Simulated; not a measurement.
This input for CsCl-type YTe was spoiled on purpose:

```yaml
crystal:
  lattice:
    - [3.7859954847, 0.0, 0.0]
    - [0.0, 3.7859954847, 0.0]
    - [0.0, 0.0, 3.7859954847]
  atoms:
    - { symbol: "Y", position: [0.0, 0.0, 0.0] }
    - { symbol: Te, position: [0.5, 0.5, 0.5] }
basis:
  ecutwfc: 500
  ecutrho_ratio: 4
kpoints:
  mp_grid: { grid: [10, 10, 10] }
hamiltonian:
  xc: r2scan
  pseudopotentials: { kind: nc }
scf:
  occupations: { method: gaussian, width: 0.05 }
  max_iter: 60
output:
  forces: true
  stress: true
magnetization:
  spin_polarized: true
  spin_orbit: true
```

Launched as:
```sh
dft run input.yaml --threads 2 --pin off --max-ram 2662MiB --backend cpu --events-out ev --progress --plain --runs-dir out
```

What is wrong with it?

Spin-orbit coupling on scalar files. Against the sound input: magnetization: {"spin_polarized": true, "spin_orbit": true}; hamiltonian.pseudopotentials: {"kind": "nc"} (the cap on iterations is only a precaution).

What the program printed:

```
Error: 2 input errors — fix all and re-run
  1. inconsistent input (magnetization.spin_orbit, magnetization.noncollinear): true requires noncollinear: true — spin–orbit coupling acts on 2-spinor wavefunctions; set both flags
  2. inconsistent input (magnetization.spin_orbit, hamiltonian.pseudopotentials.kind): true requires a fully-relativistic hamiltonian.pseudopotentials.kind (nc_fr or paw_fr), or kind: all_electron without datasets and paw, which then solves Dirac's equation on LAPW. paw_fr resolves this project's PAW files (source: dft) by j as it reads them
```

The input was refused before any iteration. Cost: 0.02 s on 2 threads of Arm Neoverse V2, on a shared host, peak memory 0.03 GiB. The run before the change (r²SCAN, 500 eV, 10×10×10 mesh) gave:

| run | P (GPa) | gap on the mesh (eV) | cell moment (μB) | largest force component (eV/Å) |
| --- | --- | --- | --- | --- |
| sound | 0.0 | metal | – | 0.000 |

This is a trial structure; measured cells of the compound in the Crystallography Open Database are in space group Fm-3m (rock salt).

Of that run: The cell is a metal with an odd number of electrons, and spin polarisation wasn't tried.
